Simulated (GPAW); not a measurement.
The system is RhO2.

```
Rh O
1.0
     0.00000    2.39676    2.39676
     2.39676    0.00000    2.39676
     2.39676    2.39676    0.00000
Rh O
1 2
Direct
  0.00000 0.00000 0.00000
  0.25000 0.25000 0.25000
  0.75000 0.75000 0.75000
```

The cell comes from a database or a generator and needn't be the stable form of this composition.

```yaml
Program: GPAW 26.7.0
Task: relaxation of cell and atoms
Functional: revPBE
Potentials_or_basis: the program's PAW data sets (release 1.2.1) made for this functional
Cutoff: 800 eV
Basis: pw
k_mesh: 10 × 10 × 10
Occupations: fermi-dirac, width 0.05 eV
Spin: no spin polarisation
```

At the start: pressure 31.0 GPa; volume 9.18 Å³/atom.

**Question.** Where does the relaxation end?

**Answer.** Over 4 steps the energy falls by 88.8 meV/atom and the volume is 10.17 Å³/atom (+10.8 %); space group Fm-3m (No. 225, to 0.05 Å).

The path:
| step | energy change (eV) | largest force (eV/Å) | pressure (GPa) | volume (Å³) |
| --- | --- | --- | --- | --- |
| 1 | 0.0000 | 0.0000 | 31.03 | 27.54 |
| 2 | -0.1176 | 0.0000 | 22.03 | 28.24 |
| 3 | -0.2639 | 0.0000 | 2.39 | 30.23 |
| 4 | -0.2664 | 0.0000 | 0.24 | 30.51 |

Final structure:
```
CELL_PARAMETERS angstrom
0.00000 2.48000 2.48000
2.48000 0.00000 2.48000
2.48000 2.48000 0.00000
ATOMIC_POSITIONS crystal
Rh 0.00000 0.00000 0.00000
O 0.25000 0.25000 0.25000
O 0.75000 0.75000 0.75000
```

Caveat: the real-space grid changes only in steps as the cell moves; an odd number of electrons without spin polarisation forces a metal; a magnetic or distorted state may lie lower.

The revPBE cell relaxation behind this (3 atoms in its input) took 2.9 min of wall time on one thread of Arm Neoverse V1. The host was shared with other jobs, which can slow a run.
